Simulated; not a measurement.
Theory: DFT PBE, scalar-relativistic, plane waves, PAW. All cells share a 420 eV cutoff and Γ-centred k meshes spaced at most about 0.3 Å⁻¹ (2π included). No spin polarisation.

Temperature and zero-point effects are left out.

Compare these two cells of Mg3SnO4, each relaxed at this level.

A.

```cif
data_structure
_symmetry_space_group_name_H-M 'P1'
_symmetry_Int_Tables_number 1
_cell_length_a 3.4646
_cell_length_b 3.4669
_cell_length_c 10.8933
_cell_angle_alpha 98.161
_cell_angle_beta 90.771
_cell_angle_gamma 119.882
_cell_volume 111.76
loop_
_atom_site_label
_atom_site_type_symbol
_atom_site_symmetry_multiplicity
_atom_site_Wyckoff_symbol
_atom_site_fract_x
_atom_site_fract_y
_atom_site_fract_z
_atom_site_occupancy
Mg1 Mg 1 a 0.30118 0.60980 0.31354 1
Mg2 Mg 1 a 0.44080 0.85606 0.71147 1
Mg3 Mg 1 a 0.03784 0.06737 0.51344 1
Sn1 Sn 1 a 0.86851 0.76748 0.02998 1
O1 O 1 a 0.23188 0.48675 0.11563 1
O2 O 1 a 0.37298 0.73638 0.51816 1
O3 O 1 a 0.96908 0.94611 0.31750 1
O4 O 1 a 0.11106 0.19672 0.72208 1
```

B.

```cif
data_structure
_symmetry_space_group_name_H-M 'P4/nmm:1'
_symmetry_Int_Tables_number 129
_cell_length_a 3.1045
_cell_length_b 3.1045
_cell_length_c 19.2661
_cell_angle_alpha 90.000
_cell_angle_beta 90.000
_cell_angle_gamma 90.000
_cell_volume 185.68
loop_
_atom_site_label
_atom_site_type_symbol
_atom_site_symmetry_multiplicity
_atom_site_Wyckoff_symbol
_atom_site_fract_x
_atom_site_fract_y
_atom_site_fract_z
_atom_site_occupancy
Mg1 Mg 2 c 0.50000 0.00000 0.16261 1
Mg2 Mg 2 c 0.50000 0.00000 0.73037 1
Mg3 Mg 2 c 0.50000 0.00000 0.94596 1
Sn1 Sn 2 c 0.50000 0.00000 0.40950 1
O1 O 2 c 0.50000 0.00000 0.05417 1
O2 O 2 c 0.50000 0.00000 0.27222 1
O3 O 2 c 0.50000 0.00000 0.62632 1
O4 O 2 c 0.50000 0.00000 0.83791 1
```

Problem. Which is lower in energy, and by how much?

Solution. B is lower, by 54 meV/atom. A has space group P1 (No. 1), 14.0 Å³/atom and a gap of 1.43 eV on its mesh; B has space group P4/nmm (No. 129), 11.6 Å³/atom and a gap of 1.15 eV. Counting O atoms around Mg and Sn (those within 1.25 times the shortest such distance or 1.15 times the sum of covalent radii; a plus sign parts nearer from farther groups; a slash parts the counts of unlike sites), A has Mg 4/5, Sn 3 and B has Mg 6, Sn 4+1. In A, around Mg on its first site lie 3 O at 2.00 Å and 2 O at 2.12–2.20 Å; Sn is surrounded by 3 O at 2.20 Å; O on its first site has 1 Mg at 2.12 Å and 3 Sn at 2.20 Å; 5 more sites not described. In B, around Mg on its first site lie 6 O at 2.09–2.20 Å; around Sn lie 4 O at 2.30 Å and 1 O at 2.64 Å; O on its first site is surrounded by 6 Mg at 2.08–2.20 Å; 5 more sites not described. Origin: A, invented, then shaken at random and relaxed again; B, invented.

No dispersion correction is applied, so the spacing and binding between layers, chains or molecules are poorly described (P1, P4/nmm), and this can change margins and order among such cells. Kohn–Sham gaps at this level usually fall short of measured ones. Cells relaxed within their symmetry can be saddle points.
